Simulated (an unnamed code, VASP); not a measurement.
## InGaP2 in VASP and in the unnamed code

```
Ga P In
1.0
     4.00433    0.00000    0.00000
     0.00000    4.00433    0.00000
     0.00000    0.00000    5.71260
Ga P In
1 2 1
Direct
  0.00000 0.00000 0.00000
  0.00000 0.50000 0.22865
  0.50000 0.00000 0.77135
  0.50000 0.50000 0.50000
```

The cell was built by a generator and needn't be a form met in nature.

Alike in both runs: task single point; functional HSE06; k mesh 4 × 4 × 2; no spin polarisation.

```csv
,VASP,unnamed code
version,VASP 6.6.1,unnamed code
potentials or method,"VASP PAW PBE potentials, release 64 (Ga_d, P, In_d)","plane waves, PAW"
plane-wave cutoff (eV),520,420
occupations,"gaussian, width 0.01 eV",fixed
valence electrons in the cell,36,36
```

```csv
,VASP,unnamed code,unnamed code less VASP
gap on the k mesh at the Fermi level (eV),1.78,1.78,+0.004
pressure (GPa),0.0,0.2,+0.16
largest component of the traceless stress (GPa),0.53,0.49,-0.032
rms of the force components (eV/Å),0.018,0.019,+0.0015
```

The unnamed code warned: «stress_exchange_threshold_loose».

Caveats: the k mesh is coarse (spacing up to 0.55 Å⁻¹), so the values aren't converged, least of all with exact exchange; the PAW data sets were made with another functional, which shifts forces and pressure a little (VASP); spin-orbit coupling is left out, which moves the levels of the heavy elements. A k mesh can miss the band edges.

Run times:

- unnamed code: 11 s of wall time on 4 threads (processor not recorded), started by `dft run input.yaml --threads 4 --pin off --max-ram 3686MiB --backend cpu --events-out ev --progress --plain --runs-dir out`.

Each time is that of a single run on a host shared with other jobs, which can slow it. A time includes anything else that the run computed. The unnamed code was a development build.
